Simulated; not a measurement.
PtSe₂ as a single layer and stacked, in the program: the sheet was relaxed with r2SCAN, the bulk with r2SCAN+rVV10. The cells were built from prototypes, so some may not be known phases; no magnetic order is allowed.

- 1T monolayer: the sheet's in-plane cell has a = 3.703 Å, b = 3.703 Å (γ = 120.0°), and its outermost atoms lie 2.64 Å apart along the normal. Pt is surrounded by 6 Se at 2.51 Å; Se is surrounded by 3 Pt at 2.51 Å.
- CdI2 type: the symmetry is P-3m1 (No. 164, trigonal); conventional cell a = 3.729 Å, c = 5.277 Å, 21.18 Å³ an atom. Pt has 6 Se at 2.51 Å; Se has 3 Pt at 2.51 Å.

Bulk gaps (eV; d direct, i indirect): CdI2 type: r2SCAN none (overlap 0.04), HSE06 0.10 i (Γ → (0, 1/4, 1/3)), PBE+SOC none (overlap 0.21).

Question: What happens to the gap in the single layer?

Answer: r2SCAN 1.59 i (K–Γ (0.88) → Γ–M (0.46)), HSE06 1.94 i (Γ → Γ–M (0.46)), PBE+SOC 1.19 i (Γ → Γ–M (0.46)) eV. With r2SCAN that is +1.63 eV against CdI2 type. With HSE06 that is +1.84 eV against CdI2 type. With PBE+SOC that is +1.40 eV against CdI2 type.

Question: How does the in-plane lattice length compare?

Answer: 3.703 Å in the sheet, 3.729 Å in CdI2 type (the functionals differ).

Only the levels marked +SOC include spin-orbit coupling.

Where bands overlap the cell is a metal at that level, and these k meshes limit energies, forces and stress. Overlaps of a few tenths of an eV in semilocal functionals can be an artefact that a hybrid or GW lifts.

Where an edge lies off the special points, it is a point of the mesh or the k point where a search put PBE's edge or least direct gap, reused for the other functionals, whose own edges may lie a little apart.

The meshes of the hybrids are coarse, so their gaps aren't converged to the digits shown.

Run times: 12 timed runs behind this (inputs of 3 atoms) took 3.2 to 67 s of wall time each (median 17 s), on 2 to 4 threads of AMD EPYC 7R13 (Zen 3) or Arm Neoverse V1, plus one NVIDIA H100 GPU for 4 of the runs. For example: PBE band structure (2 runs), 3.2 to 7.6 s each on 2 to 4 threads; HSE06 single point (2 runs), 66 to 67 s each on 2 to 4 threads, plus one NVIDIA H100 GPU for one of the runs. This isn't a like-for-like benchmark. The hosts were shared with other jobs. The program was a development build.
